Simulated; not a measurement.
This is a single-point calculation with the program on SiF as a chair-type functionalised monolayer; the level of theory is PBE. The cell was relaxed with r2SCAN and then strained, so it isn't that functional's minimum.

```yaml
crystal:
  lattice:
    - [3.9279513547, 0.0, 0.0]
    - [-1.9639756774, 3.401705658, 0.0]
    - [0.0, 0.0, 31.2512]
  atoms:
    - { symbol: Si, position: [0.3333333333, 0.6666666667, 0.3313143831] }
    - { symbol: Si, position: [0.6666666667, 0.3333333333, 0.3086610419] }
    - { symbol: F, position: [0.3333333333, 0.6666666667, 0.3828154895] }
    - { symbol: F, position: [0.6666666667, 0.3333333333, 0.2571599355] }
  periodic: [true, true, false]
kpoints:
  mp_grid: { grid: [12, 12, 1] }
  band_path:
    path: [[0.0, 0.0, 0.0], [0.5, 0.0, 0.0], [0.3333333333, 0.3333333333, 0.0]]
    npoints: 1
hamiltonian:
  xc: pbe
scf:
  occupations: { method: fermi_dirac, width: 0.02 }
  n_extra_bands: 5
output:
  forces: true
  stress: true
  eigenvalues: true
```

The output follows, shortened, with numbered blanks.
```
scf.n_extra_bands = 5 over 11 filled bands (N_el = 22.0): the run solves 16 bands
Pseudopotential: Si, paw, valence charge 4, recommended cutoff 420 eV (normal)
Pseudopotential: F, paw, valence charge 7, recommended cutoff 420 eV (normal)
Functional definition: PBE
Crystal: 4 atoms, lattice volume = 417.570 Å³
Basis set: ecut = 420 eV, 8277 PW (Γ)
Symmetry: 12 space group operations
Space group: P-3m1 (ITA 164)
k-points: 19 of 144
SCF 1 converged in 6 iterations: F = -2889.581787 eV  dr2 = 1.28e-8
NSCF: frozen V_eff on 3 k-points
Free energy (F): -2889.581787 eV
[1]
--- Forces (eV/Å), atoms counted from 1 ---
  atom   1  Si      0.00000      0.00000    -0.43451
  atom   2  Si      0.00000      0.00000      0.43451
  atom   3  F       0.00000      0.00000      0.56026
  atom   4  F       0.00000      0.00000    -0.56026
--- 2D stress c σ (N/m, compression-positive) ---
        0.705464       0.000000       0.000000
        0.000000       0.705464       0.000000
        0.000000       0.000000       0.000000
  P = ½ c Tr σ = 0.7055 N/m
--- Band table (eV; the first three rows and the last of 19) ---
[2]
```

The rows of the band table are 0: (0, 0, 0) = Γ, 1: (0, 0.083, 0), 2: (0, 1/6, 0), 18: (1/3, 1/3, 0) = K.

Task: Fill in the blanks. They hold the Fermi energy and the band table.

Result:
```
[1]
Fermi energy:    -5.988381 eV
[2]
  k-point 0: bands = […, -11.6507, -11.6507, -11.5057, -11.5057, -6.2969, -6.2969, -5.6938, -2.5858, -2.5858, -2.4160, …]
  k-point 1: bands = […, -11.6983, -11.6653, -11.5081, -11.4911, -6.8840, -6.4225, -5.4082, -2.7223, -2.3003, -1.9860, …]
  k-point 2: bands = […, -11.8278, -11.7039, -11.5160, -11.4520, -7.8486, -6.7050, -5.0537, -3.0589, -1.5439 (-1.5439°), -0.9479, …]
  k-point 18: bands = […, -12.3374, -12.2922, -11.7170, -10.6591, -10.6591, -8.8612, -1.8786, -1.8786, -0.1264, -0.0764, …]
```
The trailing digits, and the zero of the energies, depend on the potentials and thresholds.

Command: `dft run input.yaml --threads 4 --pin off --max-ram 5529MiB --backend cpu --events-out ev --progress --plain --runs-dir out`. It took 3.4 s on 4 threads of Arm Neoverse V1, with other jobs on the host, load about 0.5 per core; peak host memory 0.67 GiB.

The cell comes from a prototype generator: it can be a known phase or a hypothetical one. Spin polarisation is off.
